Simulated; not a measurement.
The cell is In₄AsN₃, ordered on the zincblende lattice (Amm2) with 8 atoms a cell; cell and atoms were relaxed with r2SCAN. Space group Amm2 (No. 38), orthorhombic; a = 3.680 Å, b = 7.539 Å, c = 10.634 Å in the conventional setting, 18.44 Å³ an atom. N has 4 In at 2.22–2.27 Å; N has 4 In at 2.16–2.30 Å; As has 4 In at 2.50 Å; In has 4 N at 2.27–2.30 Å; In has 3 N at 2.21–2.22 Å and 1 As at 2.50 Å; In has 2 N at 2.16 Å and 2 As at 2.50 Å.

The questions ask for values computed with a PAW code on this geometry. No magnetic order. The prototype was imposed, so other structures may be more stable.

**Question.** Is there a gap with r2SCAN, and of what kind?

**Answer.** r2SCAN gives no gap: the lowest nominally empty band dips 0.39 eV below the top of the last filled one (its bottom at Γ–Z (0.25 of the way from Γ), the top at Σ₀–Γ (0.40 of the way from Σ₀)), so the cell is a metal or semimetal at this level.

**Question.** What does PBE give for the gap (8×4×4 mesh)?

**Answer.** With PBE the bands overlap by 0.45 eV (counted from 1, band 41 peaks at Σ₀–Γ (0.40 of the way from Σ₀) and band 42 bottoms out at Γ–Z (0.25 of the way from Γ)): no gap.

**Question.** What does PBE+SOC give for the gap (8×4×4 mesh)?

**Answer.** With PBE+SOC the bands overlap by 0.45 eV (counted from 1, band 82 peaks at Σ₀–Γ (0.40 of the way from Σ₀) and band 83 bottoms out at Γ–Z (0.25 of the way from Γ)): no gap. Spin-orbit coupling itself accounts for 0.00 eV.

**Question.** Estimate the gap with HSE06 on 4×2×2.

**Answer.** With HSE06 the bands overlap by 0.28 eV (counted from 1, band 41 peaks at Σ₀–Γ (0.40 of the way from Σ₀) and band 42 bottoms out at Γ–Z (0.25 of the way from Γ)): no gap. (Only one starting filling was tried, which a hybrid may keep.)

**Question.** What do these levels agree on?

**Answer.** No level opens a gap.

Only the levels marked +SOC include spin-orbit coupling.

Where an edge lies off the special points, it is a point of the mesh or the k point where a search put PBE's edge or least direct gap, reused for the other functionals, whose own edges may lie a little apart; PBE's own value is read along its path and can be a few hundredths of an eV high.

The meshes of the hybrids are coarse, so their gaps aren't converged to the digits shown.

Timing: 6 timed runs behind this (inputs of 8 atoms) took 23 to 73 s of wall time each (median 44 s), on 2 threads of AMD EPYC 7R13 (Zen 3), plus one NVIDIA H100 GPU for 2 of the runs. Of these: PBE band structure, 24 s on 2 threads; r2SCAN single point, 26 s on 2 threads; PBE relaxation, 62 s on 2 threads; HSE06 single point, 69 s on one NVIDIA H100 GPU, with 2 threads; r2SCAN relaxation, 73 s on 2 threads. Launch command of the longest: `dft run input.yaml --threads 2 --pin off --max-ram 20275MiB --backend cpu --events-out ev --progress --plain --runs-dir out`. The times give a sense of scale, and aren't a controlled comparison. The hosts were shared, so the times are rough. The program was a development build.
